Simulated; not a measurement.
Computed with DFT PBE, scalar-relativistic, plane waves, PAW. Settings: cutoff 420 eV, Γ-centred meshes spaced at most about 0.3 Å⁻¹ (2π included), Gaussian smearing. No spin polarisation.

Each guess is relaxed in cell and atoms at zero pressure, on a coarse mesh first where it starts far from rest and then on a converged one. The steps can't lower the symmetry of the start, but it can rise. Energies are static (0 K, no zero-point motion).

This guess for HfSiO₄ isn't its lowest structure:

```yaml
crystal:
  lattice:
    - [0.00000, 3.28791, 3.28791]
    - [3.28791, 0.00000, 3.28791]
    - [3.28791, 3.28791, 0.00000]
  atoms:
    - { symbol: Hf, position: [0.00000, 0.00000, 0.00000] }
    - { symbol: Si, position: [0.75000, 0.75000, 0.75000] }
    - { symbol: O, position: [0.87500, 0.37500, 0.87500] }
    - { symbol: O, position: [0.87500, 0.87500, 0.37500] }
    - { symbol: O, position: [0.87500, 0.87500, 0.87500] }
    - { symbol: O, position: [0.37500, 0.87500, 0.87500] }
```

Q: What does it relax into?

A: F-43m at 11.8 Å³/atom → F-43m at 23.4 Å³/atom. Conventional cell: a = 8.256 Å. Around Hf lie 4 O at 1.94 Å; Si is surrounded by 4 O at 1.63 Å; O is surrounded by 1 Si at 1.63 Å and 1 Hf at 1.94 Å.

```yaml
crystal:
  lattice:
    - [0.00000, 4.12785, 4.12785]
    - [4.12785, 0.00000, 4.12785]
    - [4.12785, 4.12785, 0.00000]
  atoms:
    - { symbol: Hf, position: [0.00000, 0.00000, 0.00000] }
    - { symbol: Si, position: [0.25000, 0.25000, 0.25000] }
    - { symbol: O, position: [0.13583, 0.13583, 0.13583] }
    - { symbol: O, position: [0.59251, 0.13583, 0.13583] }
    - { symbol: O, position: [0.13583, 0.13583, 0.59251] }
    - { symbol: O, position: [0.13583, 0.59251, 0.13583] }
```

Q: How far does this end lie above the lowest form of HfSiO₄ relaxed in the same way, and what is that form?

A: It lies 111 meV/atom above the lowest of the 14 forms computed, a structure that the Crystallography Open Database (COD) lists, of the zircon type. Space group I4_1/amd (No. 141), tetragonal, a = 6.646 Å, c = 6.014 Å. Hf is surrounded by 4 O at 2.14 Å, 4 O at 2.28 Å and 2 Si at 3.01 Å; Si is surrounded by 4 O at 1.64 Å and 2 Hf at 3.01 Å; around O lie 1 Si at 1.64 Å, 1 Hf at 2.14 Å and 1 Hf at 2.28 Å. That form has 11.1 Å³/atom and a gap of 5.33 eV on its mesh; the guess's end has 4.76 eV. Counting O atoms around Hf and Si (those within 1.25 times the shortest such distance or 1.15 times the sum of covalent radii), the guess's end has Hf 4, Si 4 and the lowest form has Hf 8, Si 4. Shaken at random and relaxed again, the guess's end came back.

Spin–orbit coupling, which can matter for Hf, is left out. Kohn–Sham gaps at this level usually fall short of measured ones. Some structure types and database cells were kept out of the candidates from the start, so a known form may be missing.

The guess opens into an ordered cristobalite-like framework of corner-sharing HfO₄ and SiO₄ tetrahedra, with straight Hf–O–Si bridges and about twice the volume per atom of zircon. The cost lies mainly with hafnium. Silicon keeps nearly the same tetrahedron in both forms, whereas Hf⁴⁺, a large d⁰ ion, favours the eightfold oxygen shell of zircon. With only four neighbours it compensates through shorter, stronger bonds of 1.94 Å, which probably explains why so open a network lies only 111 meV/atom higher. Zircon as the lowest form agrees with the known mineral hafnon. The narrower gap of the framework probably reflects the changed ligand field on the empty Hf 5d states and the altered electrostatic potential at oxygen.

Being both denser and lower in energy, zircon would be favoured further by compression. The framework's return after shaking suggests a local minimum, but doesn't exclude cooperative tilts of the tetrahedra that need a larger repeat cell.
